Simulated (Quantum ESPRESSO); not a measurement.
GePd:

```
CELL_PARAMETERS angstrom
3.17167 0.00000 0.00000
0.00000 3.17167 0.00000
0.00000 0.00000 3.17167
ATOMIC_POSITIONS crystal
Ge 0.00000 0.00000 0.00000
Pd 0.50000 0.50000 0.50000
```

The cell was built by a generator and needn't be a form met in nature.

| Item | Value |
| --- | --- |
| Program | Quantum ESPRESSO 7.5 |
| Task | phonons |
| Functional | LDA |
| Potentials or basis | GBRV 1.5 LDA |
| Cutoff | 612 eV |
| Density cutoff | 4898 eV |
| k mesh | 8 × 8 × 8 |
| Occupations | cold, width 0.272 eV |
| Spin | no spin polarisation |
| Form of the LDA correlation | PZ81 |
| Mixing beta | 0.5 |
| Most SCF iterations | 120 |
| SCF threshold | 4e-10 Ry |

The cell and the atoms were relaxed first, to 14.81 Å³/atom (a = 3.094 Å, b = 3.094 Å, c = 3.094 Å, α = 90.00°, β = 90.00°, γ = 90.00°), and the response was taken there.

At Γ the optical frequencies are 121 121 121 cm⁻¹, at a pressure of 0.0 GPa.

Task: How do the modes respond when the cell is scaled evenly, at fixed shape?

Result: The highest mode has a Grüneisen parameter of 3.94 and moves by +3.0 cm⁻¹ per GPa. None of the listed modes softens on compression. The pressures give a bulk modulus of about 158 GPa.

Frequencies at 99 % and 101 % of the volume (pressures 1.6 and -1.6 GPa), ions relaxed:
```csv
mode,99 % (cm⁻¹),101 % (cm⁻¹),Grüneisen parameter
4,125.8,116.2,3.94
5,125.8,116.2,3.94
6,125.8,116.2,3.94
```

Modes are matched by their order; those that don't vary smoothly over the three volumes are left out.

Caveat: the mesh is thin for the phonons of a metal.

Time and hardware: the LDA phonon run behind this took 7.6 min (wall time) on one thread of Intel Xeon Platinum 8375C (Ice Lake). The host was shared with other jobs, which can slow a run.
